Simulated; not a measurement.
Level of theory: DFT PBE, scalar-relativistic, plane waves, PAW. All cells share a 420 eV cutoff and Γ-centred k meshes spaced at most about 0.3 Å⁻¹ (about 0.25 or finer for metals, 2π included). No spin polarisation.

All energies are static (0 K, no zero-point motion).

Two relaxed structures of Sn₅C:

1.

```cif
data_structure
_symmetry_space_group_name_H-M 'P-62m'
_symmetry_Int_Tables_number 189
_cell_length_a 7.3081
_cell_length_b 7.3081
_cell_length_c 3.3210
_cell_angle_alpha 90.000
_cell_angle_beta 90.000
_cell_angle_gamma 120.000
_cell_volume 153.61
loop_
_atom_site_label
_atom_site_type_symbol
_atom_site_symmetry_multiplicity
_atom_site_Wyckoff_symbol
_atom_site_fract_x
_atom_site_fract_y
_atom_site_fract_z
_atom_site_occupancy
Sn1 Sn 3 f 0.00000 0.74826 0.00000 1
Sn2 Sn 2 d 0.33333 0.66667 0.50000 1
C1 C 1 b 0.00000 0.00000 0.50000 1
```

2.

```cif
data_structure
_symmetry_space_group_name_H-M 'F-43m'
_symmetry_Int_Tables_number 216
_cell_length_a 8.6574
_cell_length_b 8.6574
_cell_length_c 8.6574
_cell_angle_alpha 90.000
_cell_angle_beta 90.000
_cell_angle_gamma 90.000
_cell_volume 648.89
loop_
_atom_site_label
_atom_site_type_symbol
_atom_site_symmetry_multiplicity
_atom_site_Wyckoff_symbol
_atom_site_fract_x
_atom_site_fract_y
_atom_site_fract_z
_atom_site_occupancy
Sn1 Sn 16 e 0.12537 0.37463 0.12537 1
Sn2 Sn 4 d 0.25000 0.25000 0.75000 1
C1 C 4 a 0.00000 0.00000 0.00000 1
```

Question: Which is lower in energy, and by how much?

Answer: Cell 1 is lower, by 0.65 eV/atom. Cell 1 has space group P-62m (No. 189), 25.6 Å³/atom and no gap on its mesh; cell 2 has space group F-43m (No. 216), 27.0 Å³/atom and no gap. Counting Sn atoms around C (those within 1.25 times the shortest such distance or 1.15 times the sum of covalent radii, 1.27 where that leaves under three; the shortest distance is added where it exceeds 1.18 times the sum of covalent radii), cell 1 has C 6 and cell 2 has C 16 from 3.6 Å. The denser one is the lower, and pressure would at first widen the difference. Even the lower one lies +0.61 eV/atom against the reference forms of the elements (uncorrected), so neither is stable at this level. Both come from invented guesses.

C stands nearly free of neighbours here, and without spin polarisation the energy of such atoms comes out too high. Cells relaxed within their symmetry can be saddle points.
